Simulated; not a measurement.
Level of theory: DFT, r²SCAN, scalar-relativistic, collinear spin; plane waves to 500 eV with PAW datasets, Γ-centred 12×12×12 mesh, 0.05 eV Gaussian smearing. The datasets are the program's generated set soft_2.

A crystal of composition XN, relaxed at this level of theory, gives this pattern between 10° and 80°.

Cu Kα1 powder pattern (kinematic, no thermal factors).
```
2θ (°)  relative intensity
 28.47                  34
 29.99                 100
 41.83                  97
 53.25                  25
 58.92                   6
 61.49                  25
 62.33                  13
 67.52                  20
 69.91                  21
```

Task: Which lattice and cell does the pattern come from?

Result: Hexagonal, space group P-6m2 (No. 187), a = 3.438 Å, b = 3.438 Å, c = 3.133 Å, α = 90.00°, β = 90.00°, γ = 120.00°. The line positions fix the lattice at most, not the space group, and lines under 1 % of the strongest aren't listed; this is the group of the computed cell.

A compound XN has these computed properties.

```
Band gap                                              : zero (metallic)
Density of states at the Fermi level                  : 1.4 states/(eV·atom)
Magnetic state                                        : ferromagnetic
Site spin moments                                     : X 6.32; N -0.54 μB
Spin moment of the cell                               : 6.00 μB
Bader charges                                         : X 1.60; N -1.60 e
f electrons (orthogonalised atomic orbitals)          : X 6.57
Formation energy from the elements (0 K, uncorrected) : -0.79 eV/atom
```

Sites: X on 1a, N on 1f.

Task: Which element is X?
A. Tb
B. Gd
C. Eu
D. Pm

Result: C. X is Eu, so the compound is EuN.

The start was a prototype's sites filled with these elements. The Crystallography Open Database lists the compound in space group Fm-3m (rock salt), so this is a trial structure.

Without a U the 4f levels of Eu lie too near the Fermi level, so their share of the states there, and what hangs on it, is overstated. No spin–orbit coupling, a notable omission for heavy elements. The run wasn't fully tested for a lower electronic state. Site moments are of spin, integrated over atomic spheres. For an f⁶ shell, the formal count of Eu here, Hund's rules give L = S = 3 and J = 0, a non-magnetic ion. Spin-polarised DFT, with or without U, favours a large spin moment instead, a known failure, so moments and magnetic energies here aren't predictions. The moments were started parallel, and the real magnetic order may be another.

Timing: the r2SCAN single point behind this (2 atoms in its input) took 2.9 min of wall time on 2 threads of Arm Neoverse V2, with a peak memory of 1.8 GiB. Launch command: `dft run input.yaml --threads 2 --pin off --max-ram 2662MiB --backend cpu --events-out ev --progress --plain --runs-dir out`. The host was shared, so the time is rough. The program was a development build.
